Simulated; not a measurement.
Theory: DFT PBE, scalar-relativistic, plane waves, PAW. All cells share a 420 eV cutoff and Γ-centred k meshes spaced at most about 0.3 Å⁻¹ (about 0.25 or finer for metals, 2π included). No spin polarisation.

These are static total energies at zero pressure.

Task: Order these relaxed structures of Sb3As by energy, lowest first, with the energy over the lowest of them.
A. Space group P6/mmm (No. 191), hexagonal, a = 6.305 Å, c = 3.066 Å. Sb is surrounded by 6 Sb at 3.07–3.15 Å and 4 As at 3.51 Å; around As lie 2 As at 3.07 Å and 12 Sb at 3.51 Å.
B. Space group P-6m2 (No. 187), hexagonal, a = 4.027 Å, c = 7.881 Å. Around Sb on a site of symmetry 3m lie 3 As at 2.98 Å and 3 Sb at 3.12 Å; around Sb on a site of symmetry -6m2 lie 6 Sb at 3.12 Å, 2 As at 3.94 Å and 6 Sb at 4.03 Å; As has 6 Sb at 2.98 Å and 2 Sb at 3.94 Å.
C. Space group P6_3/mmc (No. 194), hexagonal, a = 5.000 Å, c = 10.095 Å. Around Sb on a site of symmetry -6m2 lie 3 As at 2.89 Å; around Sb on a site of symmetry 3m lie 1 As at 3.01 Å, 3 Sb at 3.04 Å, 3 As at 3.54 Å and 3 Sb at 3.54 Å; As has 5 Sb at 2.89–3.01 Å and 6 Sb at 3.54 Å.

Result: B (0 meV/atom), C (104 meV/atom), A (198 meV/atom). Counting Sb atoms around As (those within 1.25 times the shortest such distance or 1.15 times the sum of covalent radii; a plus sign parts nearer from farther groups; the shortest distance is added where it exceeds 1.18 times the sum of covalent radii): B has As 6; C has As 5+6; A has As 12 from 3.5 Å. C holds Sb–Sb nets (shortest 3.04 Å) (bonds between like non-metal atoms; other contacts aren't counted). All come from invented guesses. Even the lowest of the cells shown lies +0.19 eV/atom against the elements.

Spin–orbit coupling, which can matter for Sb, is left out. Cells relaxed within their symmetry can be saddle points. Some types were kept out of the candidates beforehand, so the set may lack a known form.
